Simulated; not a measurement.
# Relaxing YBe3

All numbers below come from an electronic-structure code, DFT PBE, scalar-relativistic, plane waves, PAW. Cutoff 420 eV, Γ-centred k mesh, Gaussian smearing, no spin polarisation in the final step.

The start puts YBe3 on the Li3N structure type (P6/mmm, No. 191), with Y in place of N, Be in place of Li, at a guessed volume.

```xyz
4
Lattice="3.8404 0.0000 0.0000 -1.9202 3.3259 0.0000 0.0000 0.0000 4.0532" Properties=species:S:1:pos:R:3 pbc="T T T"
Y     0.0000    0.0000    0.0000
Be    0.0000    0.0000    2.0266
Be    0.0000    2.2173    0.0000
Be    1.9202    1.1086    0.0000
```

Cell and atoms relax at zero pressure; the relaxation can't lower the symmetry of the start. After a coarse first stage the cell is made exact in the group found at 0.06 Å.

Energies over the elements count from the elements' standard structures at the same level, with no empirical corrections.

Which crystal results?

It keeps P6/mmm (No. 191). The result has the Li3N structure. Conventional cell: a = 4.562 Å, c = 5.726 Å. Y is coordinated by 6 Be at 2.63 Å and 2 Be at 2.86 Å; Be on Wyckoff site b (1 atom of the primitive cell) has 2 Y at 2.86 Å; Be on Wyckoff site c (2 atoms of the primitive cell) is coordinated by 3 Be at 2.63 Å and 3 Y at 2.63 Å.

```xyz
4
Lattice="4.5619 0.0000 0.0000 -2.2809 3.9507 0.0000 0.0000 0.0000 5.7260" Properties=species:S:1:pos:R:3 pbc="T T T"
Y     0.0000    0.0000    0.0000
Be    0.0000    0.0000    2.8630
Be    0.0000    2.6338    0.0000
Be    2.2809    1.3169    0.0000
```

What are its volume, energy, density and gap?

The volume per atom is 25.80 Å³. The density is 1.87 g/cm³. The energy over the elements is 1.49 eV/atom and the gap on the 12×12×8 mesh is 0 eV (a metal).

The final run used a 12×12×8 mesh on its 4-atom cell and 0.10 eV smearing. The k mesh leaves about 4 meV/atom of noise in metals. A structure relaxed within its symmetry needn't be a true minimum. The steps took of the order of 50 core-seconds in all.

Cost: 3 runs of about 0.81 core-minutes in all, on Arm Neoverse V2 (shared hosts).